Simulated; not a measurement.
# Nb, A15: geometry optimisation

Computed with an electronic-structure code, DFT, revPBE, plane waves (420 eV) with PAW, scalar-relativistic. The PAW files were generated under PBE, with cores re-solved for the functional.

k-point mesh 5×5×5, Fermi-Dirac smearing 0.1 eV, no spin polarisation. Cell and atoms relax.

Starting structure:

```yaml
crystal:
  lattice:
    - [5.23906, 0.00000, 0.00000]
    - [0.00000, 5.23906, 0.00000]
    - [0.00000, 0.00000, 5.23906]
  atoms:
    - { symbol: Nb, position: [0.00000, 0.00000, 0.00000] }
    - { symbol: Nb, position: [0.50000, 0.50000, 0.50000] }
    - { symbol: Nb, position: [0.25000, 0.00000, 0.50000] }
    - { symbol: Nb, position: [0.75000, 0.00000, 0.50000] }
    - { symbol: Nb, position: [0.50000, 0.25000, 0.00000] }
    - { symbol: Nb, position: [0.50000, 0.75000, 0.00000] }
    - { symbol: Nb, position: [0.00000, 0.50000, 0.25000] }
    - { symbol: Nb, position: [0.00000, 0.50000, 0.75000] }
```

**Question.** The pressure at the start is 8.1 GPa. By how much does the volume change?

**Answer.** From 17.98 to 18.83 Å³ per atom, 4.8 %. The final cell has a = 5.321 Å.

**Question.** How much energy does the relaxation gain?

**Answer.** 21.0 meV per atom.

Path of the relaxation (the plane waves are chosen anew near the end, which can shift the energy a little):

| step | E − E(final) (meV/atom) | V (Å³/atom) | P (GPa) | max force (eV/Å) |
| --- | --- | --- | --- | --- |
| 0 | 21.03 | 17.975 | 8.13 | 0.000 |
| 1 | 0.57 | 18.949 | -0.97 | 0.000 |
| 2 | 0.20 | 18.841 | -0.06 | 0.000 |
| 3 | 0.20 | 18.834 | 0.00 | 0.000 |
| 4 | 0.00 | 18.834 | 0.00 | 0.000 |

The revPBE relaxation behind this (8 atoms in its input) took 5.6 s (wall time) on 4 threads of Intel Xeon 6975P-C (Granite Rapids), with a peak memory of 0.59 GiB. Launch command: `dft run input.yaml --threads 4 --pin off --max-ram 8192MiB --backend cpu --events-out ev --progress --plain --runs-dir out`. The host was shared, and the program was a development build.
